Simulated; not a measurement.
**Ba2TeS (P4/mmm) at 2 levels of theory**

One geometry, relaxed with PBE; plane waves with PAW potentials, scalar-relativistic. No spin polarisation. Gaps are the least over mesh and band path; pressure is positive in compression.

```yaml
crystal:
  lattice:
    - [4.79557, 0.00000, 0.00000]
    - [0.00000, 4.79557, 0.00000]
    - [0.00000, 0.00000, 6.78902]
  atoms:
    - { symbol: Ba, position: [0.50000, 0.50000, 0.00000] }
    - { symbol: Ba, position: [0.00000, 0.00000, 0.50000] }
    - { symbol: Te, position: [0.00000, 0.00000, 0.00000] }
    - { symbol: S, position: [0.50000, 0.50000, 0.50000] }
```

| level | cutoff (eV) | k mesh | gap (eV) | pressure (GPa) |
| --- | --- | --- | --- | --- |
| PBE | 420 | 6×6×4 | 1.79 | 0.0 |

Task: What comes out on the same cell with LDA?

Result:
| level | cutoff (eV) | k mesh | gap (eV) | pressure (GPa) |
| --- | --- | --- | --- | --- |
| LDA | 420 | 6×6×4 | 1.66 | -2.8 |

Spin-orbit coupling matters for the bands of heavy elements and is left out.

The cell was found from a structure generator's guess, not taken from experiment.

Wall times with 4 atoms in the input, where recorded: PBE cell relaxation, 20 s; LDA single point, 58 s; PBE single point, 58 s. They ran on one thread of Arm Neoverse V1. Each time covers all that its run computed. The hosts were shared, so the times are rough. The program was a development build.
